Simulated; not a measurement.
Charge transition levels of O started on a C site in diamond

Supercell of 216 atoms (a = 10.661 Å, b = 10.661 Å, c = 10.661 Å, α = 90.00°, β = 90.00°, γ = 90.00°), the single k point (¼, ¼, ¼) without its symmetry partners, the program with PAW and plane waves, without spin–orbit coupling. Each charge state was relaxed with PBEsol; other functionals are single points on PBEsol atoms; where several starts ran, each row takes the lowest. The valence top and gap of the host come from its small cell on a dense mesh, with the band extrema sought between the mesh points, lined up by the mean potential. Energies hold the monopole and alignment terms (assumed dielectric constant 5.7) and put the Fermi level at the host's valence top.

PBEsol (host gap 4.03 eV):

```
charge  energy less that of q = +2 (eV)  moment (μB)  nearest atoms to the placed atom or the middle of the vacant sites (Å)
    +2                            0.000  0 (no spin)                                          C 1.66, C 1.66, C 1.66, C 1.66
    +1                           -0.046          1.0                                          C 1.55, C 1.55, C 1.55, C 2.06
     0                            1.620  0 (no spin)                                          C 1.48, C 1.48, C 1.95, C 1.95
```

Where do the PBEsol transition levels lie? A level (q/q′) is [E(q′) − E(q)]/(q − q′).

Among the charges computed, from the valence top: (+2/+1) at -0.05 eV, below the gap; (+1/0) at 1.67 eV.

HSE06 (host gap 5.31 eV):

| charge | energy less that of q = +2 (eV) | moment (μB) | nearest atoms to the placed atom or the middle of the vacant sites (Å) |
| --- | --- | --- | --- |
| +2 | 0.000 | 0 (no spin) | C 1.66, C 1.66, C 1.66, C 1.66 |
| +1 | 0.320 | 1.0 | C 1.55, C 1.55, C 1.55, C 2.06 |
| 0 | 3.233 | 0 (no spin) | C 1.48, C 1.48, C 1.95, C 1.95 |

Where do the HSE06 transition levels lie? A level (q/q′) is [E(q′) − E(q)]/(q − q′).

Among the charges computed, from the valence top: (+2/+1) at 0.32 eV; (+1/0) at 2.91 eV.

By HSE06 the formation energies against the elements at the valence top are 3.07 eV (q = +2), 3.40 eV (q = +1), 6.30 eV (q = 0). Which of these states is stable with the Fermi level 3.98 eV above the valence top?

E(q) + q·E_F gives 11.03 eV (q = +2), 7.38 eV (q = +1), 6.30 eV (q = 0), so q = 0 (charges beyond the list could lie lower).

A level within a few tenths of an eV of an edge may be shallow, or near the edge only because that functional's gap is too small. A cell of this size at one k point can't place a shallow carrier.

Each state relaxed from few starts and may have missed a lower structure; the structure can change with the charge, also beyond the atoms listed.

A level outside the gap means that one of its two charge states isn't stable for a Fermi level in the gap, in this cell.

Oxygen on the carbon site acts as a deep donor: both functionals put (+1/0) near the middle of their own gap, at 2.91 eV in HSE06, so it should not supply electrons to the conduction band thermally. The upward shift from PBEsol probably reflects, at least in part, a lower valence top in the hybrid.

The distances suggest why the level is deep. In the +2 state oxygen has as many valence electrons as the carbon it replaces, and the listed C–O distances are equal. Each added electron probably enters a C–O antibonding state and is accommodated by opening a contact: one stretches to 2.06 Å in +1, two to 1.95 Å in the neutral state, while the others shorten to 1.48 Å, close to an ordinary ether bond. This relaxation favours localised lone-pair and carbon dangling-bond character over a hydrogenic donor orbital.

Whether +2 has a stability window in p-type material remains unsettled. The neutral singlet is imposed, and a lower-lying triplet would move (+1/0) down.

Wall times, where recorded: PBEsol single point (3 runs, 2 to 216 atoms), 2 to 35 s each on 7 to 8 threads, plus one NVIDIA GB300 GPU for 2 of the runs; PBEsol relaxation (3 runs, 216 atoms), 13 to 28 s each on one NVIDIA GB300 GPU, with 8 threads; HSE06 single point (7 runs, 2 to 216 atoms), 3.9 s to 17 min each on 2 to 8 threads, plus one NVIDIA GB300 GPU for 5 of the runs. They ran on 2 to 8 threads of Arm Neoverse V2 (where recorded), plus one NVIDIA GB300 GPU for 10 of the runs. The times give a sense of scale, and aren't a controlled comparison. Some machines were shared, and the program was a development build.
